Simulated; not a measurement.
# Si2Ge: vibrational free energy, entropy and heat capacity

Computed with DFT PBE, scalar-relativistic, plane waves, PAW. Cutoff 420 eV, 12×12×4 k-points (Γ-centred), fixed occupations. No spin polarisation. Phonons by linear response, acoustic sum rule imposed.

The cell, relaxed at this level:
```
Si Ge
1.0
     3.92994    0.00000    0.00000
    -1.96497    3.40343    0.00000
     0.00000    0.00000    9.61921
Si Ge
4 2
Direct
  0.33333 0.66667 0.53984
  0.66667 0.33333 0.21418
  0.33333 0.66667 0.78582
  0.66667 0.33333 0.46016
  0.00000 0.00000 0.87071
  0.00000 0.00000 0.12929
```

It was reached by relaxing an invented guess, and it needn't be the stable form of this composition. The q mesh is coarse, so values between its points are rough.

Force constants from linear response on a 2×2×1 q mesh, interpolated to a fine mesh.

Question: How much zero-point energy does an atom carry?

Answer: 51.2 meV.

Question: How large are the vibrational entropy and heat capacity at 300 K?

Answer: S = 2.93 k_B and C_V = 2.54 k_B per atom, 85 % of the Dulong–Petit value.

Question: Tabulate them against temperature.

Answer:
```csv
T (K),F_vib (meV/atom),S (k_B/atom),C_V (k_B/atom)
100,48.5,0.83,1.20
200,36.3,1.98,2.13
300,15.0,2.93,2.54
400,-13.7,3.69,2.72
500,-48.2,4.31,2.82
600,-87.7,4.83,2.87
700,-131.3,5.27,2.90
800,-178.4,5.66,2.93
900,-228.8,6.01,2.94
1000,-281.9,6.32,2.95
```

Timing: the PBE phonon run behind this took 9.7 min of wall time on 4 threads of Intel Xeon Platinum 8259CL (Skylake/Cascade Lake), with a peak memory of 3.1 GiB. Launch command: `dft run input.yaml --threads 4 --pin off --max-ram 8192MiB --backend cpu --events-out ev --progress --plain --runs-dir out`. The host was shared, and the program was a development build.
